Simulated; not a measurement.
Level of theory: DFT PBE, scalar-relativistic, plane waves, PAW. Settings: cutoff 420 eV, Γ-centred meshes spaced at most about 0.3 Å⁻¹, and about 0.25 Å⁻¹ or finer for metals (2π included), Gaussian smearing. No spin polarisation in the final relaxations.

Temperature and zero-point effects are left out. All come from trial cells, and lower structures may exist.

Question: Order these relaxed structures of AlGa2Sb3 by energy, lowest first, with the energy over the lowest of them.
A. Space group P3m1 (No. 156), trigonal, a = 4.383 Å, c = 21.664 Å. Around Al on its first site lie 4 Sb at 2.69–2.71 Å; around Al on its second site lie 4 Sb at 2.69–2.71 Å; around Ga on its first site lie 4 Sb at 2.69–2.70 Å; around Sb on its first site lie 3 Ga at 2.69 Å and 1 Al at 2.71 Å; 8 more sites not described.
B. Space group I-4m2 (No. 119), tetragonal, a = 4.397 Å, c = 18.648 Å. Around Al lie 4 Sb at 2.69 Å; around Ga lie 4 Sb at 2.69 Å; around Sb on a site of symmetry -4m2 lie 4 Ga at 2.69 Å; Sb on a site of symmetry 2mm is surrounded by 2 Al at 2.69 Å and 2 Ga at 2.69 Å.

Answer: B (0 meV/atom), A (10 meV/atom). Forms: B Al and Ga ordered on zinc blende sites, I-4m2; A Al and Ga ordered on wurtzite sites, P3m1. Counting Sb atoms around Al and Ga (those within 1.25 times the shortest such distance or 1.15 times the sum of covalent radii, 1.27 where that leaves under three): B has Al 4, Ga 4; A has Al 4, Ga 4.

Spin–orbit coupling, which can matter for Sb, is left out. Cells relaxed within their symmetry can be saddle points. Some types were kept out of the candidates beforehand, so the set may lack a known form.

Timing: of two of the runs behind this (PBE cell relaxation; inputs of 6 to 12 atoms), the shorter needed 13 min of wall time and the longer 18 min, on one thread of AMD EPYC (Zen 3). Launch command: `dft run input.yaml --threads 1 --pin off --max-ram 2560MiB --backend cpu --events-out ev --progress --plain --runs-dir out`. The hosts were shared, and the program was a development build.
